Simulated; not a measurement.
Here is an unrelaxed guess for MoWS4.

Space group P-6m2 (No. 187). a = 3.365 Å, b = 3.365 Å, c = 13.229 Å, α = 90.00°, β = 90.00°, γ = 120.00°
| atom | site | symmetry | x | y | z |
| --- | --- | --- | --- | --- | --- |
| Mo | 1f | -6m2 | 0.6667 | 0.3333 | 0.5000 |
| W | 1c | -6m2 | 0.3333 | 0.6667 | 0.0000 |
| S | 2h | 3m. | 0.3333 | 0.6667 | 0.3750 |
| S | 2i | 3m. | 0.6667 | 0.3333 | 0.8750 |

These are results of DFT PBE, scalar-relativistic, plane waves, PAW, not measurements. Plane waves to 420 eV, a k mesh through Γ of 6×6×2 on the computed 6-atom cell and Gaussian smearing (0.10 eV); collinear spin from starting moments 1.0 0.0 0.0 0.0 0.0 0.0 μB.

Energies over the elements count from the elements' standard structures at the same level, with no fitted energy shifts.

Question: What does a single point on this coarse mesh give?

Answer: The pressure is -16.4 GPa (the mean over three directions, positive in compression), the largest force is 2.19 eV/Å, and the energy is −0.66 eV/atom against the elements. The shortest distance is 2.55 Å.

Question: How much does it gain on relaxing, and where does it end?

Answer: Relaxing gains about 0.20 eV/atom in 15 ionic steps and ends at −0.863 eV/atom on the finer mesh. The symmetry stays P-6m2 (No. 187). The volume per atom stays near 21.7 Å³. The shortest distance goes from 2.55 Å (Mo–S and W–S) to 2.41 Å (Mo–S). The ratio c/a of the conventional cell changes by a factor of 1.18. Conventional cell: a = 3.186 Å, c = 14.798 Å. Around Mo lie 6 S at 2.41 Å; W has 6 S at 2.42 Å; around S on its first site lie 3 Mo at 2.41 Å; 1 more site not described.

The last run used a 12×12×2 mesh (in the run's order of axes) for its 6-atom cell and Gaussian smearing of 0.02 eV. No dispersion correction is applied, so the spacing and binding between layers, chains or molecules are poorly described. These runs have no spin–orbit coupling, which can matter for W. The reference form of S is held partly by dispersion forces, which this level lacks. The relaxation can't lower the symmetry of the start. Symmetry constrained the relaxation, so the result can be a saddle point.

Wall time of the runs with 6 atoms in the input, where recorded: PBE single point, 8.1 s; PBE cell relaxation (2 runs), 48 to 58 s each. They ran on one thread of Intel Xeon 6975P-C (Granite Rapids). Launch command: `dft run input.yaml --threads 1 --pin off --max-ram 2560MiB --backend cpu --events-out ev --progress --plain --runs-dir out`. This isn't a like-for-like benchmark. The hosts were shared with other jobs. The program was a development build.
